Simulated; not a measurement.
**A defect in a wire: W wire along [110], 4 atoms a period, Sn in place of one W**

Wanted: the relaxed defect and the transmission past it, beside the channels of the perfect wire.

Program: an electronic-structure code. Level of theory: DFT PBE, plane waves, PAW; relaxation of a wire's period, in the first sound run; inputs show where later runs differ. Results are calculated unless marked as measured.

### 1. Set-up

The cell holds 4 atoms: 4 W. Its edges and angles: a = 8.385 Å, b = 9.042 Å, c = 4.483 Å, α = 90.0°, β = 90.0°, γ = 90.0°. Vacuum lies along a and b. The structure's axis is c.

### 2. Relaxing the period

Band widths follow the bond lengths, so the wire is relaxed first. The atoms and the third cell vector are free; the box across stays fixed as vacuum. A Fermi-Dirac smearing is set since the result may be a metal. The pressure printed is a third of the stress's trace over the whole box, vacuum included; only the stress along the axis is relaxed.

Contents of input.yaml:

```yaml
crystal:
  lattice:
    - [8.385, 0.0, 0.0]
    - [0.0, 9.042, 0.0]
    - [0.0, 0.0, 4.4830569927]
  atoms:
    - { symbol: W, position: [0.405485987, 0.376023004, 0.0] }
    - { symbol: W, position: [0.594514013, 0.62392485, 0.0] }
    - { symbol: W, position: [0.405485987, 0.62392485, 0.5] }
    - { symbol: W, position: [0.594514013, 0.376023004, 0.5] }
kpoints:
  mp_grid: { grid: [1, 1, 18] }
scf:
  occupations: { method: fermi_dirac, width: 0.05 }
hamiltonian:
  xc: pbe
relax:
  cell: { fix: [a, b, alpha, beta, gamma] }
  max_steps: 60
```

Launch:

```bash
$ dft run input.yaml --threads 4 --pin off --max-ram 16384MiB --backend cpu --events-out ev --progress --plain --runs-dir out
```

Numbers of over 12 decimals in the logs are rounded to 6 here.

The program printed:

```text
Engine: dft, aarch64-unknown-linux-gnu
Pseudopotentials: kind: paw
Pseudopotential: W, paw, valence charge 14, recommended cutoff 420 eV (normal), W.paw
Functional definition: PBE
  parameter kappa = 0.804
  parameter beta = 0.066725
  exchange = pbe_x(kappa = kappa, mu = beta*pi^2/3)
  correlation = pbe_c(beta = beta)
Crystal: 4 atoms, lattice volume = 339.893 Å³
Basis set: ecut = 420 eV, 6625 PW (Γ), exchange–correlation on 120×128×60 points (8 copies of the dense FFT grid, shifted against one another)
Bands: 34, of which v1, the nominal top of the filled ones, is band 28 counted from 1 (27 counted from 0)
Symmetry: 8 space group operations
Space group: Pccm (ITA 49), of the structure as read, at distance tolerance 7.0e-5 Å
k-points: 10 of 18
Non-local potential: W, projectors of the file, l = 0: 3, l = 1: 2, l = 2: 2, l = 3: 1
PAW form: soft (Blöchl's): semilocal exchange-correlation on the pseudo side does not see the compensation charge
PAW one-centre angular grid: W, 590 points (default); XC on 64 Gauss nodes
Initial density: superposition of atomic densities (neutral atoms: chi_scale 0, normalization atom), corrected by the library's trained network
Initial wavefunctions: pseudopotential atomic-orbital guess
Functional: x = pbe(κ = 0.804, μ = 0.219515), c = pbe(β = 0.066725)
SCF iter   1: F=—  HF=-41523.280231 eV  |F-HF|=—  |Δ(HF+E_count)|=         —  Δρ=1.02e-2  dr2=2.18e-1  ethr=1.77e-3  ⟨swp⟩=6.3  Hψ=1350  notcnv=0
preconditioner: auto → LDOS  [metal: Δε(μ)=0.042 eV  Ē_g=2.590 eV  σ=0.050 eV  W_gap=0.20  n_scr=42 (ndim 8)  ℏωp=9.9 eV  f_vac=0.535  D(μ)=6.62/eV (n_scr^D=38)  β→1.0]
SCF iter   2: F=—  HF=-41523.286760 eV  |F-HF|=—  |Δ(HF+E_count)|=   6.53e-3  Δρ=2.47e-3  dr2=2.84e-2  ethr=3.89e-4  ⟨swp⟩=2.2  Hψ=602  notcnv=0
SCF iter   3: F=—  HF=-41523.288651 eV  |F-HF|=—  |Δ(HF+E_count)|=   1.89e-3  Δρ=1.46e-3  dr2=2.40e-2  ethr=5.07e-5  ⟨swp⟩=2.3  Hψ=619  notcnv=0
SCF iter   4: F=—  HF=-41523.285456 eV  |F-HF|=—  |Δ(HF+E_count)|=   3.20e-3  Δρ=2.74e-4  dr2=1.13e-3  ethr=4.28e-5  ⟨swp⟩=2.0  Hψ=513  notcnv=0
SCF iter   5: F=—  HF=-41523.285569 eV  |F-HF|=—  |Δ(HF+E_count)|=   1.12e-4  Δρ=1.31e-4  dr2=1.73e-4  ethr=2.02e-6  ⟨swp⟩=2.0  Hψ=464  notcnv=0
SCF iter   6: F=—  HF=-41523.285555 eV  |F-HF|=—  |Δ(HF+E_count)|=   1.33e-5  Δρ=4.24e-5  dr2=1.08e-5  ethr=3.08e-7  ⟨swp⟩=2.3  Hψ=596  notcnv=0
SCF iter   7: F=—  HF=-41523.285556 eV  |F-HF|=—  |Δ(HF+E_count)|=   8.81e-7  Δρ=1.86e-5  dr2=2.08e-6  ethr=1.93e-8  ⟨swp⟩=2.1  Hψ=585  notcnv=0
SCF iter   8: F=-41523.285557 eV  HF=-41523.285557 eV  |F-HF|=4.27e-8  |Δ(HF+E_count)|=   4.24e-7  Δρ=3.78e-6  dr2=6.56e-8  ethr=1.79e-10  ⟨swp⟩=3.7  Hψ=1493  notcnv=0
SCF 1 converged in 8 iterations: F = -41523.285557 eV  dr2 = 6.56e-8
  greatest PAW one-centre occupation: 1.000 electrons in one spin orbital (limit 2), on the W atom at site 3 (counted from 0), in its partial waves of l = 0
relax step   1: F+E_penalty+E_count = -41523.28555661 eV  Δ(F+E_penalty+E_count) = +0.000e0 eV  max|allowed force component| = 4.124e0 eV/Å  Δτ_max = 0.0000 Å  P = -8.190 GPa  Ω = 339.893 Å³  fix = [a, b, alpha, beta, gamma]  reactions: a -6.072, b -6.281 GPa  (8 SCF iters, dr2 threshold 1.00e-7 eV, accepted)
Crystal: 4 atoms, lattice volume = 332.242 Å³
Basis set: ecut = 420 eV, 6489 PW (Γ), exchange–correlation on 120×128×60 points (8 copies of the dense FFT grid, shifted against one another)
Initial density: handed on by an earlier stage of this run
Initial wavefunctions: those handed on with the density
SCF iter   1: F=—  HF=-41526.116903 eV  |F-HF|=—  |Δ(HF+E_count)|=         —  Δρ=1.88e-2  dr2=1.81e0  ethr=3.10e-3  ⟨swp⟩=10.3  Hψ=1740  notcnv=0
preconditioner: auto → LDOS  [metal: Δε(μ)=0.024 eV  Ē_g=3.466 eV  σ=0.050 eV  W_gap=0.12  n_scr=42 (ndim 8)  ℏωp=10.0 eV  f_vac=0.581  D(μ)=10.37/eV (n_scr^D=78)  β→1.0]
SCF iter   2: F=—  HF=-41526.055811 eV  |F-HF|=—  |Δ(HF+E_count)|=   6.11e-2  Δρ=1.22e-2  dr2=1.55e0  ethr=3.10e-3  ⟨swp⟩=4.5  Hψ=900  notcnv=0
SCF iter   3: F=—  HF=-41525.768689 eV  |F-HF|=—  |Δ(HF+E_count)|=   2.87e-1  Δρ=2.18e-3  dr2=3.31e-2  ethr=2.77e-3  ⟨swp⟩=3.1  Hψ=678  notcnv=0
SCF iter   4: F=—  HF=-41525.764935 eV  |F-HF|=—  |Δ(HF+E_count)|=   3.75e-3  Δρ=6.12e-4  dr2=2.43e-3  ethr=5.91e-5  ⟨swp⟩=2.4  Hψ=626  notcnv=0
SCF iter   5: F=—  HF=-41525.765757 eV  |F-HF|=—  |Δ(HF+E_count)|=   8.21e-4  Δρ=2.45e-4  dr2=4.69e-4  ethr=4.34e-6  ⟨swp⟩=2.0  Hψ=497  notcnv=0
SCF iter   6: F=—  HF=-41525.765819 eV  |F-HF|=—  |Δ(HF+E_count)|=   6.25e-5  Δρ=1.05e-4  dr2=7.82e-5  ethr=8.38e-7  ⟨swp⟩=2.1  Hψ=499  notcnv=0
SCF iter   7: F=—  HF=-41525.765818 eV  |F-HF|=—  |Δ(HF+E_count)|=   1.14e-6  Δρ=2.39e-5  dr2=2.79e-6  ethr=1.40e-7  ⟨swp⟩=2.1  Hψ=476  notcnv=0
SCF iter   8: F=-41525.765820 eV  HF=-41525.765820 eV  |F-HF|=1.90e-7  |Δ(HF+E_count)|=   1.74e-6  Δρ=6.20e-6  dr2=2.44e-7  ethr=7.14e-10  ⟨swp⟩=6.0  Hψ=1371  notcnv=0
SCF 2 converged in 8 iterations: F = -41525.765820 eV  dr2 = 2.44e-7
relax step   2: F+E_penalty+E_count = -41525.76581985 eV  Δ(F+E_penalty+E_count) = -2.480e0 eV  max|allowed force component| = 1.602e0 eV/Å  Δτ_max = 0.1950 Å  P = -0.526 GPa  Ω = 332.242 Å³  energy of the carried Pulay correction = +4.442e-4 eV  fix = [a, b, alpha, beta, gamma]  reactions: a +1.937, b -1.388 GPa  (8 SCF iters, dr2 threshold 4.00e-7 eV, accepted)
Crystal: 4 atoms, lattice volume = 315.669 Å³
Basis set: ecut = 420 eV, 6143 PW (Γ), exchange–correlation on 120×128×60 points (8 copies of the dense FFT grid, shifted against one another)
iter 1 solved again at ethr=9.52e-4 eV; its pass at ethr=3.10e-3 eV (dr2=5.33e-1 eV) is discarded
SCF iter   1: F=—  HF=-41526.607321 eV  |F-HF|=—  |Δ(HF+E_count)|=         —  Δρ=1.22e-2  dr2=5.43e-1  ethr=9.52e-4  ⟨swp⟩=1.0  Hψ=2170  notcnv=0
preconditioner: auto → LDOS  [metal: Δε(μ)=0.005 eV  Ē_g=3.563 eV  σ=0.050 eV  W_gap=0.02  n_scr=42 (ndim 8)  ℏωp=10.2 eV  f_vac=0.570  D(μ)=8.25/eV (n_scr^D=52)  β→1.0]
SCF iter   2: F=—  HF=-41526.599618 eV  |F-HF|=—  |Δ(HF+E_count)|=   7.70e-3  Δρ=6.76e-3  dr2=4.47e-1  ethr=9.52e-4  ⟨swp⟩=3.3  Hψ=762  notcnv=0
SCF iter   3: F=—  HF=-41526.523261 eV  |F-HF|=—  |Δ(HF+E_count)|=   7.64e-2  Δρ=1.66e-3  dr2=1.84e-2  ethr=7.99e-4  ⟨swp⟩=2.4  Hψ=589  notcnv=0
SCF iter   4: F=—  HF=-41526.520775 eV  |F-HF|=—  |Δ(HF+E_count)|=   2.49e-3  Δρ=3.62e-4  dr2=4.50e-4  ethr=3.29e-5  ⟨swp⟩=2.3  Hψ=568  notcnv=0
SCF iter   5: F=—  HF=-41526.520951 eV  |F-HF|=—  |Δ(HF+E_count)|=   1.76e-4  Δρ=1.00e-4  dr2=6.87e-5  ethr=8.03e-7  ⟨swp⟩=2.1  Hψ=533  notcnv=0
SCF iter   6: F=—  HF=-41526.520997 eV  |F-HF|=—  |Δ(HF+E_count)|=   4.58e-5  Δρ=4.02e-5  dr2=9.40e-6  ethr=1.23e-7  ⟨swp⟩=2.8  Hψ=644  notcnv=0
SCF iter   7: F=—  HF=-41526.520996 eV  |F-HF|=—  |Δ(HF+E_count)|=   1.02e-6  Δρ=1.19e-5  dr2=8.03e-7  ethr=1.68e-8  ⟨swp⟩=2.0  Hψ=576  notcnv=0
SCF iter   8: F=-41526.520997 eV  HF=-41526.520997 eV  |F-HF|=5.70e-8  |Δ(HF+E_count)|=   6.98e-7  Δρ=3.43e-6  dr2=6.12e-8  ethr=7.14e-10  ⟨swp⟩=5.2  Hψ=1235  notcnv=0
SCF 3 converged in 8 iterations: F = -41526.520997 eV  dr2 = 6.12e-8
relax step   3: F+E_penalty+E_count = -41526.52099676 eV  Δ(F+E_penalty+E_count) = -7.552e-1 eV  max|allowed force component| = 7.444e-1 eV/Å  Δτ_max = 0.1208 Å  P = +0.096 GPa  Ω = 315.669 Å³  energy of the carried Pulay correction = +1.467e-3 eV  fix = [a, b, alpha, beta, gamma]  reactions: a +1.273, b -0.801 GPa  (8 SCF iters, dr2 threshold 4.00e-7 eV, accepted)
[... from here on, the SCF cycles and remarks between the steps are left out ...]
relax step   4: F+E_penalty+E_count = -41526.71444831 eV  Δ(F+E_penalty+E_count) = -1.935e-1 eV  max|allowed force component| = 6.978e-1 eV/Å  Δτ_max = 0.1072 Å  P = +1.627 GPa  Ω = 307.327 Å³  energy of the carried Pulay correction = +2.017e-3 eV  fix = [a, b, alpha, beta, gamma]  reactions: a +1.386, b +0.510 GPa  (8 SCF iters, dr2 threshold 4.00e-7 eV, accepted)
relax step   5: F+E_penalty+E_count = -41526.80861278 eV  Δ(F+E_penalty+E_count) = -9.416e-2 eV  max|allowed force component| = 2.076e-1 eV/Å  Δτ_max = 0.0390 Å  P = +0.400 GPa  Ω = 312.189 Å³  energy of the carried Pulay correction = +1.694e-3 eV  fix = [a, b, alpha, beta, gamma]  reactions: a -0.195, b -0.010 GPa  (7 SCF iters, dr2 threshold 4.00e-7 eV, accepted)
relax step   6: F+E_penalty+E_count = -41526.86143143 eV  Δ(F+E_penalty+E_count) = -5.282e-2 eV  max|allowed force component| = 3.198e-1 eV/Å  Δτ_max = 0.0301 Å  P = +0.314 GPa  Ω = 323.040 Å³  energy of the carried Pulay correction = +1.002e-3 eV  fix = [a, b, alpha, beta, gamma]  reactions: a +0.152, b +0.662 GPa  (7 SCF iters, dr2 threshold 4.00e-7 eV, accepted)
relax step   7: F+E_penalty+E_count = -41526.85453507 eV  Δ(F+E_penalty+E_count) = +6.896e-3 eV  max|allowed force component| = 4.612e-1 eV/Å  Δτ_max = 0.0372 Å  P = -0.474 GPa  Ω = 324.753 Å³  energy of the carried Pulay correction = +8.958e-4 eV  fix = [a, b, alpha, beta, gamma]  (7 SCF iters, dr2 threshold 4.00e-7 eV, rejected (line search))
relax step   8: F+E_penalty+E_count = -41526.87189638 eV  Δ(F+E_penalty+E_count) = -1.046e-2 eV  max|allowed force component| = 1.720e-2 eV/Å  Δτ_max = 0.0186 Å  P = +0.138 GPa  Ω = 321.999 Å³  energy of the carried Pulay correction = +1.066e-3 eV  fix = [a, b, alpha, beta, gamma]  reactions: a +0.168, b +0.142 GPa  (9 SCF iters, accepted)
relax step   9: F+E_penalty+E_count = -41526.87206234 eV  Δ(F+E_penalty+E_count) = -1.660e-4 eV  max|allowed force component| = 1.131e-2 eV/Å  Δτ_max = 0.0016 Å  P = +0.084 GPa  Ω = 322.906 Å³  energy of the carried Pulay correction = +1.010e-3 eV  fix = [a, b, alpha, beta, gamma]  reactions: a +0.180, b +0.140 GPa  (6 SCF iters, dr2 threshold 2.80e-8 eV, accepted)
relax step  10: F+E_penalty+E_count = -41526.87212857 eV  Δ(F+E_penalty+E_count) = -6.623e-5 eV  max|allowed force component| = 1.162e-3 eV/Å  Δτ_max = 0.0002 Å  P = +0.117 GPa  Ω = 322.648 Å³  energy of the carried Pulay correction = +1.026e-3 eV  fix = [a, b, alpha, beta, gamma]  reactions: a +0.196, b +0.156 GPa  (5 SCF iters, dr2 threshold 1.13e-8 eV, accepted)
Initial wavefunctions: pseudopotential atomic-orbital guess (no wavefunctions were taken with the density)
iter 1 solved again at ethr=1.68e-7 eV; its pass at ethr=3.10e-3 eV (dr2=9.39e-5 eV) is discarded
SCF iter   1: F=—  HF=-41526.871032 eV  |F-HF|=—  |Δ(HF+E_count)|=         —  Δρ=6.70e-5  dr2=1.94e-6  ethr=1.68e-7  ⟨swp⟩=4.1  Hψ=2452  notcnv=0
preconditioner: auto → LDOS  [metal: Δε(μ)=0.071 eV  Ē_g=3.650 eV  σ=0.050 eV  W_gap=0.32  n_scr=42 (ndim 8)  ℏωp=10.1 eV  f_vac=0.568  D(μ)=4.08/eV (n_scr^D=14)  β→1.0]
SCF iter   2: F=—  HF=-41526.871018 eV  |F-HF|=—  |Δ(HF+E_count)|=   1.42e-5  Δρ=6.72e-6  dr2=6.37e-8  ethr=3.46e-9  ⟨swp⟩=2.3  Hψ=637  notcnv=0
SCF iter   3: F=—  HF=-41526.871018 eV  |F-HF|=—  |Δ(HF+E_count)|=   2.03e-8  Δρ=1.90e-6  dr2=1.59e-8  ethr=1.14e-10  ⟨swp⟩=2.3  Hψ=650  notcnv=0
SCF iter   4: F=—  HF=-41526.871018 eV  |F-HF|=—  |Δ(HF+E_count)|=   4.47e-9  Δρ=3.18e-7  dr2=4.64e-10  ethr=2.84e-11  ⟨swp⟩=3.0  Hψ=752  notcnv=0
SCF iter   5: F=—  HF=-41526.871018 eV  |F-HF|=—  |Δ(HF+E_count)|=  2.18e-11  Δρ=1.95e-7  dr2=4.65e-10  ethr=1.00e-12  ⟨swp⟩=6.1  Hψ=1461  notcnv=0
SCF iter   6: F=-41526.871018 eV  HF=-41526.871018 eV  |F-HF|=2.18e-11  |Δ(HF+E_count)|=  1.02e-10  Δρ=4.77e-8  dr2=1.73e-11  ethr=1.00e-12  ⟨swp⟩=4.0  Hψ=1445  notcnv=0
SCF 11 converged in 6 iterations: F = -41526.871018 eV  dr2 = 1.73e-11
relax step  11: F+E_penalty+E_count = -41526.87101822 eV  Δ(F+E_penalty+E_count) = +1.110e-3 eV  max|allowed force component| = 7.485e-4 eV/Å  Δτ_max = 0.0000 Å  P = +0.119 GPa  Ω = 322.648 Å³  fix = [a, b, alpha, beta, gamma]  reactions: a +0.199, b +0.159 GPa  stress off target by 2.03e-3 GPa on what of the cell is left free  SCF on the basis re-selected at this cell (its energy is not comparable with the rows above)  (6 SCF iters)
basis re-selected at this cell: Δ(F+E_penalty+E_count) = +1.110e-3 eV, ΔP = +0.002 GPa vs the last step (what re-selecting the basis moved, of the pressure what is left beyond the Pulay correction that the steps carried, after the strain that the cell walked since its last selection, with what the two solves' SCF thresholds leave and, on support functions, any second-order correction that the steps lacked; it is no m [...]
SCF converged after 6 iterations
Free energy (F): -41526.871018 eV
Harris-Foulkes:  -41526.871018 eV  (|F-HF|=2.18e-11)
Internal energy: -41526.836213 eV  (E = F + TS)
E sigma→0 (E₀):  -41526.853616 eV
Entropy (-TS):   -0.034805 eV (-8.701 meV/atom)
Fermi energy:    1.808005 eV
--- Per-component energies (eV) ---
  E_band       = -1481.308700
  E_kinetic    = 1786.474262
  E_local      = -14465.246764  (includes V_loc(G=0)·N_el)
  E_nonlocal   = 18.816751
  E_hartree    = 6308.970606
  E_xc         = -1054.257214
  E_vxc        = -937.166133  (∫ρ·V_xc dr)
  E_paw        = -34252.860655  (= ΣΔE_a)
  E_vpaw       = -502.127278  (= ΣTr[D̂ρ^β])
  E_aug_tail   = -0.000239  (compensation charges beyond the density's cutoff)
  E_ewald      = 131.267039
  E_smearing   = -0.034805  (= −TS)
  E_closure    = -0.000000  (closes the sum)
  Σ components = -41526.871018   (vs F -41526.871018, Δ=0.00e0)
--- Forces (eV/Å), atoms counted from 1 ---
  atom   1  W      0.00018940     0.00074848     0.00000000
  atom   2  W     -0.00018940    -0.00074848     0.00000000
  atom   3  W      0.00018940    -0.00074848     0.00000000
  atom   4  W     -0.00018940     0.00074848     0.00000000
  max |Σ_I F_I| component: 1.08e-19 eV/Å
--- Stress (GPa, compression-positive) ---
        0.198937       0.000000       0.000000
        0.000000       0.158876       0.000000
        0.000000       0.000000      -0.002031
  P = ⅓ Tr σ = 0.1186 GPa (1.186 kbar)
--- Relaxed structure (10 steps of the walk, 9 accepted, 1 SCFs on fresh bases) ---
  F+E_penalty+E_count = -41526.87101822 eV   max|allowed force component| = 7.485e-4 eV/Å   (the final SCF, on the basis selected at the relaxed cell)
  cell:  # Å, volume = 322.6482 Å³
    - [8.385, 0.0, 0.0]
    - [0.0, 9.042, 0.0]
    - [0.0, 0.0, 4.255608]
  atoms:
    - { symbol: W, position: [0.403011, 0.409897, 0.0] }
    - { symbol: W, position: [0.596989, 0.590051, 0.0] }
    - { symbol: W, position: [0.403011, 0.590051, 0.500000] }
    - { symbol: W, position: [0.596989, 0.409897, 0.500000] }
```

Wall time 22 s (4 threads of Arm Neoverse V1, shared host); peak memory 0.65 GiB; 79 s of CPU time.

The steps of the relaxation:

```
step  energy less that of the first step (eV)  largest force component (eV/Å)  pressure (GPa)  volume (Å³)
   1                                   0.0000                          4.1240           -8.19       339.89
   2                                  -2.4803                          1.6020           -0.53       332.24
   3                                  -3.2354                          0.7444            0.10       315.67
   4                                  -3.4289                          0.6978            1.63       307.33
   5                                  -3.5231                          0.2076            0.40       312.19
   6                                  -3.5759                          0.3198            0.31       323.04
   7                                  -3.5690                          0.4612           -0.47       324.75
   8                                  -3.5863                          0.0172            0.14       322.00
   9                                  -3.5865                          0.0113            0.08       322.91
  10                                  -3.5866                          0.0012            0.12       322.65
 11*                                  -3.5855                          0.0007            0.12       322.65
```

Relaxation steps marked * repeat the geometry before them on a plane-wave basis chosen anew for their cell, so energy and pressure can jump there. Relaxation step 7 was tried and not accepted.

The run keeps the 8 symmetry operations that it works with, so distortions that break them were not tested.

```csv
cell as run,before,after,change
c (Å),4.483,4.256,-5.1 %
```

The atoms that moved most (Å, along periodic axes as changes of fractional coordinates times the final cell, across vacuum about the mean position):

| atom | dx | dy | dz | length |
| --- | --- | --- | --- | --- |
| W1 | -0.021 | 0.306 | 0.000 | 0.307 |
| W2 | 0.021 | -0.306 | 0.000 | 0.307 |
| W3 | -0.021 | -0.306 | 0.000 | 0.307 |
| W4 | 0.021 | 0.306 | 0.000 | 0.307 |

Final coordinates:

```cif
data_structure
_symmetry_space_group_name_H-M 'P 1'
_symmetry_Int_Tables_number 1
_cell_length_a 8.3850
_cell_length_b 9.0420
_cell_length_c 4.2556
_cell_angle_alpha 90.000
_cell_angle_beta 90.000
_cell_angle_gamma 90.000
_cell_volume 322.65
loop_
_atom_site_label
_atom_site_type_symbol
_atom_site_fract_x
_atom_site_fract_y
_atom_site_fract_z
_atom_site_occupancy
W1 W 0.40301 0.40990 0.00000 1
W2 W 0.59699 0.59005 0.00000 1
W3 W 0.40301 0.59005 0.50000 1
W4 W 0.59699 0.40990 0.50000 1
```

This step gave:

```yaml
energy_at_zero_smearing: -41526.8536 eV
cell_length_along_the_wire: 4.256 Å
```

The cell's length comes to 4.256 Å with spin left out.

(Part 1 of 4 ends here.)

[Logs are printed without paths, hosts, clocks, repeated set-up lines and the standing remarks that a program may print on its own settings, such as how far it seeks lower states.]

[Hosts, paths, dates, database ids (printed as entryN), source tags and the programs' standing remarks are cut or masked in the printed files.]
